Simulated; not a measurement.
The calculation used DFT PBE, scalar-relativistic, plane waves, PAW. Settings: cutoff 420 eV, Γ-centred meshes spaced at most about 0.3 Å⁻¹, and about 0.25 Å⁻¹ or finer for metals (2π included), Gaussian smearing. No spin polarisation.

Temperature and zero-point effects are left out.

Problem. Which of these relaxed structures of Yb2Ti is the lowest in energy?
A.

```xyz
3
Lattice="3.3474 0.0000 0.0000 -1.6737 2.8989 0.0000 0.0000 0.0000 8.1152" Properties=species:S:1:pos:R:3 pbc="T T T"
Yb    1.6737    0.9663    5.6214
Yb    0.0000    1.9326    2.4939
Ti    0.0000    0.0000    0.0000
```

B.

```xyz
3
Lattice="-2.7439 2.7439 3.0701 2.7439 -2.7439 3.0701 2.7439 2.7439 -3.0701" Properties=species:S:1:pos:R:3 pbc="T T T"
Yb    0.0000    2.7439    0.0000
Yb    2.7439    0.0000    0.0000
Ti    0.0000    0.0000    0.0000
```

Solution. A. The other, B, lies 0.80 eV/atom higher. Forms: A P-3m1; B I4/mmm. Counting all near atoms (those within 1.25 times the shortest distance at each site; a plus sign parts nearer from farther groups): A has Yb 12, Ti 12; B has Yb 2+2, Ti 4. Both come from invented guesses. Even the lowest of the cells shown lies +0.30 eV/atom against the elements.

The 4f shell of Yb is treated without a Hubbard U. Cells relaxed within their symmetry can be saddle points. Some structure types and database cells were kept out of the candidates from the start, so a known form may be missing.
